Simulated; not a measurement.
**Two states of TiO**

```
CELL_PARAMETERS angstrom
2.26419 2.26419 0.00000
-2.26419 2.26419 0.00000
0.00000 0.00000 4.52837
ATOMIC_POSITIONS crystal
Ti 0.00000 0.00000 0.00000
Ti 0.50000 0.50000 0.50000
O 0.00000 0.00000 0.50000
O 0.50000 0.50000 0.00000
```

Single point with PBE, with U_eff = 3.1 eV on Ti d (all-electron-ortho-atomic projectors). Cutoff 420 eV, PAW datasets, 7×7×5 Γ-centred k mesh, fermi-dirac filling (width 0.1 eV).

State A: Ti1 up, Ti2 down (collinear spin). State B: Ti1 up, Ti2 up (collinear spin).

Q: Which state is lower, and how do they differ?

A: State A is lower by 85.0 meV an atom at zero smearing; in free energy at this smearing B lies +84.4 meV an atom from A.

```tsv
state	free energy (meV/atom)	largest moment in a small sphere (μB)	net moment (μB/cell)	gap on mesh (eV)	pressure (GPa)	largest force (eV/Å)
A	0.0	1.35	0.00	0.89	-3.1	0.00
B	84.4	1.42	3.99	semimetal	0.5	0.00
```

Origin: a known structure type with other elements, at an estimated volume, so it need not be a known compound.

Timing: of two timed runs behind this (inputs of 4 atoms), the shorter needed 2 min of wall time and the longer 2.8 min, on one thread (processor not recorded). The program was a development build.
